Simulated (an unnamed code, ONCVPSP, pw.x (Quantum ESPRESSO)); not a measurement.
**From atom to crystal: ONCV potential for radium**

ONCVPSP 4.0.1.1 (patched build) input, shortened (lines: element, Z, core and valence counts, functional; n l f; lmax; l rc ep ncon nbas qcut; lloc lpopt rc5 dvloc0; l nproj debl; icmod fcfact rcfact), PBE, scalar-relativistic:

```
  Ra 88.00   13    3        4      upf
    1    0    2.00
    2    0    2.00
    2    1    6.00
    3    0    2.00
    3    1    6.00
    3    2   10.00
    4    0    2.00
    4    1    6.00
    4    2   10.00
    4    3   14.00
    5    0    2.00
    5    1    6.00
    5    2   10.00
    6    0    2.00
    6    1    6.00
    7    0    2.00
    3
    0    3.10    0.00    3    7    3.10
    1    3.30    0.00    5    8    5.00
    2    2.70    0.33    4    7    3.80
    3    2.85    0.28    4    8    5.10
    4    4    1.95    6.00
    0    2    3.00
    1    1    3.00
    2    2    1.70
    3    1    2.40
    3    5.50    1.40
```

In the d channel the program set the typed energies aside and used 0.050, 1.750 Ha.

Atomic tests: cutoffs needed: 6.9 Ha and 8.9 Ha (the cutoffs (Ha) at which the residual kinetic energy of the hardest occupied pseudo-wave falls to 1 and 0.1 mHa per electron); ghost test: no bound ghost flagged; GHOST(+) flagged for d at 455.7 eV; largest excitation error: +27 meV (all-electron minus pseudo) for 6s2 6p6 7s0 7p1, out of 4 test configurations.

Crystal test: bcc Ra in pw.x 7.5, no spin, 9³ k-points, Fermi–Dirac smearing 0.01 Ry, cutoffs 50/200 Ry. The reference is all-electron LAPW (unnamed code) with the same functional, mesh and smearing; V0 and B0 come from Birch–Murnaghan fits to the pressures at five volumes. Errors are pseudo minus all-electron; Δ is the rms difference of the E(V) curves that follow from these fits, minima aligned, over ±6 % about the mean V0. Mesh and smearing are coarse, so the numbers serve the comparison and aren't converged zero-temperature values; the lattice is a test structure that the element need not adopt.

```csv
V (Å³/atom),P all-electron (GPa),P pseudo (GPa)
64.820,0.81,0.81
66.526,0.56,0.56
68.232,0.34,0.33
69.938,0.13,0.13
71.644,-0.05,-0.06
```

All-electron: a0 = 5.221 Å (V0 = 71.15 Å³/atom), B0 = 7.5 GPa.

Pseudopotential: mean pressure error (GPa): -0.00; a0 (Å): 5.219; a0 error (%): -0.03; B0 error (%): +0.9; Δ (meV/atom): 0.1.

**Question.** At the middle volume, how do free energy and pressure move when the wave cutoff is lowered (ecutrho kept at four times it)?

**Answer.**

```json
{"cutoff (Ry)": "22", "shift of F (meV/atom)": "+1.8", "shift of P (GPa)": "-0.03"}
{"cutoff (Ry)": "30", "shift of F (meV/atom)": "+0.5", "shift of P (GPa)": "+0.00"}
{"cutoff (Ry)": "40", "shift of F (meV/atom)": "+0.1", "shift of P (GPa)": "-0.00"}
```

Input at the middle volume:

```
&control
  calculation='scf', prefix='x', pseudo_dir='./', outdir='./tmp', tstress=.true., disk_io='none'
/
&system
  ibrav=0, nat=1, ntyp=1, ecutwfc=50, ecutrho=200, nbnd=12,
  occupations='smearing', smearing='fd', degauss=0.01
/
&electrons
  conv_thr=1e-09, mixing_beta=0.4, electron_maxstep=70
/
ATOMIC_SPECIES
Ra 1.0 Ra.UPF
CELL_PARAMETERS angstrom
  -2.57420247 2.57420247 2.57420247
  2.57420247 -2.57420247 2.57420247
  2.57420247 2.57420247 -2.57420247
ATOMIC_POSITIONS crystal
Ra 0.0000 0.0000 0.0000
K_POINTS automatic
9 9 9 0 0 0
```

```bash
pw.x < Ra.scf.in > Ra.scf.out
```

Lines of the output:

```
Message from routine setup:
     using ibrav=0 with symmetry is DISCOURAGED, use correct ibrav instead
     lattice parameter (alat)  =       8.4256  a.u.
     unit-cell volume          =     460.4524 (a.u.)^3
     number of electrons       =        10.00
     number of Kohn-Sham states=           12
     kinetic-energy cutoff     =      50.0000  Ry
     charge density cutoff     =     200.0000  Ry
     scf convergence threshold =      1.0E-09
     Exchange-correlation= PBE
     number of k points=    35  Fermi-Dirac smearing, width (Ry)=  0.0100
     iteration #  1     ecut=    50.00 Ry     beta= 0.40
     c_bands:  1 eigenvalues not converged
     c_bands:  1 eigenvalues not converged
     c_bands:  1 eigenvalues not converged
     c_bands:  1 eigenvalues not converged
     c_bands:  1 eigenvalues not converged
     c_bands:  1 eigenvalues not converged
     c_bands:  1 eigenvalues not converged
     total energy              =     -56.96745196 Ry
     estimated scf accuracy    <       0.00166718 Ry
     iteration #  2     ecut=    50.00 Ry     beta= 0.40
     total energy              =     -56.96756490 Ry
     estimated scf accuracy    <       0.00034323 Ry
     iteration #  3     ecut=    50.00 Ry     beta= 0.40
     c_bands:  1 eigenvalues not converged
     total energy              =     -56.96763134 Ry
     estimated scf accuracy    <       0.00003372 Ry
     iteration #  4     ecut=    50.00 Ry     beta= 0.40
     total energy              =     -56.96763526 Ry
     estimated scf accuracy    <       0.00000040 Ry
     iteration #  5     ecut=    50.00 Ry     beta= 0.40
     total energy              =     -56.96763594 Ry
     estimated scf accuracy    <       0.00000005 Ry
     iteration #  6     ecut=    50.00 Ry     beta= 0.40
     total energy              =     -56.96763596 Ry
     estimated scf accuracy    <          3.7E-09 Ry
     iteration #  7     ecut=    50.00 Ry     beta= 0.40
     the Fermi energy is     6.0624 ev
!    total energy              =     -56.96763597 Ry
     estimated scf accuracy    <          1.6E-10 Ry
     smearing contrib. (-TS)   =      -0.00522031 Ry
     The total energy is F=E-TS. E is the sum of the following terms:
     one-electron contribution =     -10.94700466 Ry
     hartree contribution      =       7.83552436 Ry
     xc contribution           =     -16.44518675 Ry
     ewald contribution        =     -37.40574861 Ry
     convergence has been achieved in   7 iterations
          total   stress  (Ry/bohr**3)                   (kbar)     P=        3.33
     Message from routine punch:
     Nothing written, as per user request (disk_io='none')
```

The run at the middle volume (35 k-points, 7 iterations) took about 35 s on one core of a shared host (Neoverse-N1, 64 threads, 124 GiB, load 61).
